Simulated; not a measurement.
The cell is GaBi (honeycomb monolayer); cell and atoms were relaxed with r2SCAN. In-plane lattice: a = 4.460 Å, b = 4.460 Å, γ = 120.0°; thickness between the outer nuclei 0.77 Å. Ga has 3 Bi at 2.69 Å; Bi has 3 Ga at 2.69 Å.

```yaml
crystal:
  lattice:
    - [4.45971, 0.00000, 0.00000]
    - [-2.22985, 3.86222, 0.00000]
    - [0.00000, 0.00000, 24.60000]
  atoms:
    - { symbol: Ga, position: [0.33333, 0.66667, 0.31775] }
    - { symbol: Bi, position: [0.66667, 0.33333, 0.34892] }
```
Two periodic directions, a and b.

3 runs of a plane-wave code on this cell differ in the functional (and in the settings that go with it). Levels are in eV from each run's valence top; v1 is the last filled band, c1 the first empty one.

Run A, mean stress -0.7 N/m (compression positive):

| point | v2 | v1 | c1 | c2 |
| --- | --- | --- | --- | --- |
| Γ | 0.00 | 0.00 | 0.07 | 2.63 |
| M | -1.34 | -0.88 | 0.97 | 1.97 |
| K | -2.79 | -0.24 | 0.93 | 4.37 |

Run B, mean stress +0.5 N/m (compression positive):

| point | v2 | v1 | c1 | c2 |
| --- | --- | --- | --- | --- |
| Γ | 0.00 | 0.00 | 5.37 | 6.19 |
| M | -1.85 | -0.89 | 5.83 | 7.23 |
| K | -3.83 | -0.19 | 5.96 | 9.04 |

Run C, mean stress +0.8 N/m (compression positive):

| point | v2 | v1 | c1 | c2 |
| --- | --- | --- | --- | --- |
| Γ | 0.00 | 0.00 | 0.16 | 2.60 |
| M | -1.34 | -0.87 | 1.01 | 2.02 |
| K | -2.78 | -0.25 | 0.95 | 4.41 |

Question: Match the runs to LDA, PBE, Hartree-Fock.

Answer: A is LDA, B is Hartree-Fock, C is PBE. In order of the gap: LDA 0.07, PBE 0.16, Hartree-Fock 5.37 eV.

Simulation only: spin-unpolarised, and no claim that this is the phase found in nature.

Spin-orbit coupling is left out; in compounds of Pb, Bi, Tl or Hg it can lower a gap by up to about 1 eV, split its edges or invert the bands.

The program warns that its thresholds are loose for a hybrid's stress.

Gaps or overlaps of about a tenth of an eV are at the limit of these meshes: between the points read a gap can be smaller or closed.

The meshes of the hybrids are coarse, so their gaps aren't converged to the digits shown.

Cost: 5 timed runs behind this (inputs of 2 atoms) needed 2.9 to 52 s of wall time each (median 8 s), on 2 threads of AMD EPYC 7R13 (Zen 3), plus one NVIDIA H100 GPU for 3 of the runs. For example: LDA single point, 2.9 s on 2 threads; PBE band structure, 6.1 s on 2 threads; r2SCAN relaxation, 8 s on one NVIDIA H100 GPU, with 2 threads; PBE relaxation, 9 s on one NVIDIA H100 GPU, with 2 threads. This isn't a like-for-like benchmark. The hosts were shared, so the times are rough. The program was a development build.
